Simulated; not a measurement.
## Two states of CoF2

```yaml
crystal:
  lattice:
    - [4.83993, 0.00000, 0.00000]
    - [0.00000, 4.83993, 0.00000]
    - [0.00000, 0.00000, 3.18154]
  atoms:
    - { symbol: Co, position: [0.00000, 0.00000, 0.00000] }
    - { symbol: Co, position: [0.50000, 0.50000, 0.50000] }
    - { symbol: F, position: [0.30400, 0.30400, 0.00000] }
    - { symbol: F, position: [0.69600, 0.69600, 0.00000] }
    - { symbol: F, position: [0.80400, 0.19600, 0.50000] }
    - { symbol: F, position: [0.19600, 0.80400, 0.50000] }
```

Method: PBE; PAW, plane waves to 420 eV, 5×5×7 Γ-centred mesh, fermi-dirac occupations (width 0.1 eV), atoms fixed.

State A: Co1 up, Co2 up (collinear spin). State B: Co1 up, Co2 down (collinear spin).

**Question.** Compare the two self-consistent states.

**Answer.** State B is lower by 8.3 meV an atom at zero smearing.

| state | free energy (meV/atom) | largest moment in a small sphere (μB) | net moment (μB/cell) | gap on mesh (eV) | pressure (GPa) | largest force (eV/Å) |
| --- | --- | --- | --- | --- | --- | --- |
| A | 8.1 | 2.59 | 6.00 | 0.41 | -2.6 | 0.02 |
| B | 0.0 | 2.54 | 0.00 | 0.56 | -2.8 | 0.03 |

Origin: a known structure type with other elements, at an estimated volume, so it need not be a known compound. Caveats: gaps of Fe, Co and Ni magnets come out low on these datasets; an odd or shifted mesh can miss the band edges, so this level's true gap may be smaller.

Of two timed runs behind this (inputs of 6 atoms), the shorter took 1.9 min of wall time and the longer 2.3 min, on one thread (processor not recorded). Launch command: `dft run input.yaml --threads 1 --pin off --max-ram 2560MiB --backend cpu --events-out ev --progress --plain --runs-dir out`. The program was a development build.
